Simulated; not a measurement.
## Na started on a Be site in zincblende BeSe, 64 atoms, charge −1

All numbers come from an electronic-structure code (PAW, plane waves, no spin–orbit coupling) at the single k point (¼, ¼, ¼) without its symmetry partners. The atoms were relaxed with PBEsol in a fixed cell; other functionals are single points on those atoms unless said otherwise. The valence top and gap of the host come from its small cell on a dense mesh, with the band extrema sought between the mesh points, lined up by the mean potential, PBEsol gap 2.47 eV, HSE06 gap 3.44 eV. The charge correction uses an assumed dielectric constant of 7.

Relaxed structure:

```yaml
crystal:
  lattice:
    - [10.25764, 0.00000, 0.00000]
    - [0.00000, 10.25764, 0.00000]
    - [0.00000, 0.00000, 10.25764]
  atoms:
    - { symbol: Be, position: [0.99991, 0.99961, 0.99992] }
    - { symbol: Be, position: [0.99999, 0.99960, 0.50007] }
    - { symbol: Be, position: [0.00002, 0.49974, 0.99996] }
    - { symbol: Be, position: [0.99981, 0.49965, 0.50001] }
    - { symbol: Be, position: [0.49999, 0.99961, 0.99994] }
    - { symbol: Be, position: [0.49991, 0.99963, 0.50003] }
    - { symbol: Be, position: [0.49989, 0.49963, 0.99985] }
    - { symbol: Be, position: [0.25020, 0.24994, 0.00039] }
    - { symbol: Be, position: [0.24666, 0.24643, 0.50273] }
    - { symbol: Be, position: [0.25010, 0.74941, 0.99961] }
    - { symbol: Be, position: [0.24642, 0.75296, 0.49720] }
    - { symbol: Be, position: [0.74970, 0.24981, 0.99960] }
    - { symbol: Be, position: [0.75337, 0.24616, 0.49721] }
    - { symbol: Be, position: [0.74963, 0.74935, 0.00020] }
    - { symbol: Be, position: [0.75321, 0.75295, 0.50253] }
    - { symbol: Be, position: [0.25018, 0.00010, 0.25023] }
    - { symbol: Be, position: [0.25004, 0.99929, 0.74975] }
    - { symbol: Be, position: [0.24666, 0.50234, 0.24673] }
    - { symbol: Be, position: [0.24642, 0.49687, 0.75330] }
    - { symbol: Be, position: [0.74971, 0.99927, 0.25008] }
    - { symbol: Be, position: [0.74964, 0.99988, 0.74972] }
    - { symbol: Be, position: [0.75329, 0.49683, 0.24641] }
    - { symbol: Be, position: [0.75319, 0.50227, 0.75333] }
    - { symbol: Be, position: [0.00043, 0.24991, 0.25024] }
    - { symbol: Be, position: [0.99955, 0.24978, 0.74972] }
    - { symbol: Be, position: [0.99958, 0.74937, 0.25009] }
    - { symbol: Be, position: [0.00013, 0.74940, 0.74976] }
    - { symbol: Be, position: [0.50258, 0.24629, 0.24666] }
    - { symbol: Be, position: [0.49706, 0.24621, 0.75335] }
    - { symbol: Be, position: [0.49706, 0.75300, 0.24656] }
    - { symbol: Be, position: [0.50239, 0.75298, 0.75326] }
    - { symbol: Na, position: [0.50097, 0.50016, 0.50047] }
    - { symbol: Se, position: [0.12539, 0.12509, 0.12538] }
    - { symbol: Se, position: [0.12230, 0.12197, 0.62563] }
    - { symbol: Se, position: [0.12228, 0.62531, 0.12230] }
    - { symbol: Se, position: [0.12550, 0.62485, 0.62524] }
    - { symbol: Se, position: [0.62557, 0.12190, 0.12222] }
    - { symbol: Se, position: [0.62515, 0.12537, 0.62526] }
    - { symbol: Se, position: [0.62509, 0.62485, 0.12562] }
    - { symbol: Se, position: [0.64324, 0.64307, 0.64340] }
    - { symbol: Se, position: [0.37545, 0.37516, 0.12559] }
    - { symbol: Se, position: [0.35811, 0.35793, 0.64238] }
    - { symbol: Se, position: [0.37485, 0.87797, 0.12230] }
    - { symbol: Se, position: [0.37511, 0.87470, 0.62512] }
    - { symbol: Se, position: [0.87837, 0.37458, 0.12226] }
    - { symbol: Se, position: [0.87489, 0.37496, 0.62521] }
    - { symbol: Se, position: [0.87512, 0.87476, 0.12522] }
    - { symbol: Se, position: [0.87816, 0.87791, 0.62556] }
    - { symbol: Se, position: [0.37540, 0.12527, 0.37550] }
    - { symbol: Se, position: [0.37483, 0.12198, 0.87833] }
    - { symbol: Se, position: [0.35810, 0.64201, 0.35824] }
    - { symbol: Se, position: [0.37517, 0.62482, 0.87499] }
    - { symbol: Se, position: [0.87831, 0.12192, 0.37494] }
    - { symbol: Se, position: [0.87508, 0.12499, 0.87513] }
    - { symbol: Se, position: [0.87494, 0.62475, 0.37526] }
    - { symbol: Se, position: [0.87822, 0.62523, 0.87826] }
    - { symbol: Se, position: [0.12552, 0.37517, 0.37551] }
    - { symbol: Se, position: [0.12229, 0.37456, 0.87827] }
    - { symbol: Se, position: [0.12230, 0.87795, 0.37491] }
    - { symbol: Se, position: [0.12526, 0.87476, 0.87514] }
    - { symbol: Se, position: [0.64253, 0.35759, 0.35793] }
    - { symbol: Se, position: [0.62507, 0.37492, 0.87497] }
    - { symbol: Se, position: [0.62504, 0.87470, 0.37527] }
    - { symbol: Se, position: [0.62549, 0.87786, 0.87821] }
```

Chemical potentials μ are those of reference phases of the elements at zero temperature by the same functional (the usual solids, diamond for C, grey Sn, and the molecules H2, N2, O2, F2, Cl2, Br2 and S8).

```csv
functional,E(defect) − E(host) − Σ nμ + q·E_VBM (eV),monopole (eV),alignment (eV),formation energy at E_F = VBM (eV),moment (μB),"wall time, shared host"
PBEsol,2.36,0.28,-0.02,2.62,0 (no spin),4.9 s on NVIDIA GB200 (relaxation)
HSE06,3.00,0.28,-0.01,3.27,0 (no spin),18 s on NVIDIA GB200
```

Task: How does the monopole term follow by hand for this cubic cell?

Result: q²·α·e²/(4πε₀)/(2εL) with the Madelung constant α = 2.837 and e²/4πε₀ = 14.40 eV·Å: 1 × 2.837 × 14.40 / (2 × 7 × 10.258) = 0.28 eV.

HSE06 one-electron levels near the gap (the ten most localised at most), from the host's valence top, not corrected for the charge's images:

```csv
level (eV),spin,filling,atoms sharing it,element of the atom with most weight
0.05,both,2.00,13.0,Se
0.06,both,2.00,12.9,Se
```

All elements are taken at their own reference at once; growth conditions shift these energies, within the limits that competing phases set.

One k point and a cell of this size can leave errors of several tenths of an eV in such numbers.
